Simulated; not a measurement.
# Candidate structures of ZnF2

Computed with an electronic-structure code, DFT, PBE, all-electron LAPW, scalar-relativistic.

Each cell is taken as listed (from a database or a relaxation; residual pressures are under 0.6 GPa and forces under 0.08 eV/Å), on meshes of about 0.2 Å⁻¹ spacing; energies are extrapolated to zero smearing, with no zero-point or thermal terms. Other structures, the observed one among them, may be missing from this set and lie lower. No run is spin-polarised.

Q: Order the structures by energy per atom, lowest first, and give the differences.
A.
```cif
data_structure
_symmetry_space_group_name_H-M 'P-3m1'
_symmetry_Int_Tables_number 164
_cell_length_a 3.1774
_cell_length_b 3.1774
_cell_length_c 5.1019
_cell_angle_alpha 90.000
_cell_angle_beta 90.000
_cell_angle_gamma 120.000
_cell_volume 44.61
loop_
_atom_site_label
_atom_site_type_symbol
_atom_site_symmetry_multiplicity
_atom_site_Wyckoff_symbol
_atom_site_fract_x
_atom_site_fract_y
_atom_site_fract_z
_atom_site_occupancy
Zn1 Zn 1 a 0.00000 0.00000 0.00000 1
F1 F 2 d 0.33333 0.66667 0.19165 1
```
(CdI2 type, relaxed by us; 14×14×8 mesh on the primitive cell, smearing 0.05 eV, P = -0.1 GPa)
B.
Space group Fm-3m (No. 225). a = 5.078 Å, b = 5.078 Å, c = 5.078 Å, α = 90.00°, β = 90.00°, γ = 90.00°
```csv
atom,site,symmetry,x,y,z
Zn,4a,m-3m,0.0000,0.0000,0.0000
F,8c,-43m,0.2500,0.7500,0.7500
```
(fluorite type, relaxed by us; 12×12×12 mesh on the primitive cell, smearing 0.08 eV, P = 0.0 GPa)

A: A (0 meV/atom), B (77 meV/atom).

Cost: of two timed runs behind this (inputs of 3 atoms), the shorter needed 23 s of wall time and the longer 77 s, on one thread (processor not recorded). The program was a development build.
